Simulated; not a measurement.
The elements of this relaxed trial crystal are hidden behind letters.

```
lattice vectors (Å)
   4.3964   -4.5037    0.0000
   4.3964    4.5037    0.0000
   0.0000    0.0000    3.6822
fractional positions
X 0.5000 0.5000 0.0000
Z 0.0000 0.0000 0.5000
Q 0.8508 0.1492 0.0000
Q 0.2428 0.2428 0.5000
Q 0.7572 0.7572 0.5000
Q 0.1492 0.8508 0.0000
```

The calculation used DFT PBE, scalar-relativistic, plane waves, PAW, and for the lanthanide a 4f-in-core norm-conserving potential. Settings of the last relaxation (6-atom cell): 690 eV, 4×4×6 k points, Gaussian smearing of 0.02 eV, no spin polarisation.

- Space group: Cmmm (No. 65)
- Conventional cell: a = 8.793 Å, b = 9.007 Å, c = 3.682 Å
- Volume per atom: 24.30 Å³
- Density: 4.19 g/cm³
- Energy over the elements: −3.594 eV/atom
- Gap on the 4×4×6 mesh of the 6-atom cell: 5.84 eV

Energies are uncorrected and count from the elements' standard states at the same level.

Question: X is an s-block element of period 6, Z is a lanthanide and Q is a p-block element of period 2. Which elements are they?

Answer: X = Cs, Z = Tb, Q = F, so the formula is CsTbF4. Density times volume gives a mean mass of 4.19 × 24.30/1.6605 = 61.3 u per atom, and this set has 61.3 u. Cs is surrounded by 4 F at 2.92 Å, 2 F at 3.16 Å, 2 Cs at 3.68 Å, 4 F at 4.60 Å, 8 Tb at 4.77–4.87 Å and 4 F at 4.85 Å; Tb is surrounded by 2 F at 2.13 Å, 4 F at 2.28 Å, 2 Tb at 3.68 Å, 4 F at 4.26 Å and 8 Cs at 4.77–4.87 Å; F on a site of symmetry m2m is surrounded by 2 Tb at 2.28 Å, 1 F at 2.69 Å, 4 F at 3.12 Å and 1 Cs at 3.16 Å; 1 more site not described. Other sets within the hints have nearly the same mass, so mass alone doesn't settle it; this one was computed.

Kohn–Sham gaps at this level usually fall short of measured ones. Symmetry constrained the relaxation, so the result can be a saddle point.

The lanthanide is trivalent by construction, without f bands, f moments or other valences. The reference runs of the other elements, and any phases without the lanthanide, used 420 eV, which shifts energies against them by under 10 meV/atom. The lanthanide's reference is the lowest of its hcp, dhcp and fcc cells.

Wall time of the runs with 6 atoms in the input, where recorded: PBE single point, 26 s; PBE cell relaxation (3 runs), 57 s to 3.1 min each. They ran on one thread of Intel Xeon at 2.5 GHz (Skylake/Cascade Lake). Launch command: `dft run input.yaml --threads 1 --pin off --max-ram 2560MiB --backend cpu --events-out ev --progress --plain --runs-dir out`. This isn't a like-for-like benchmark. The hosts were shared with other jobs. The program was a development build.
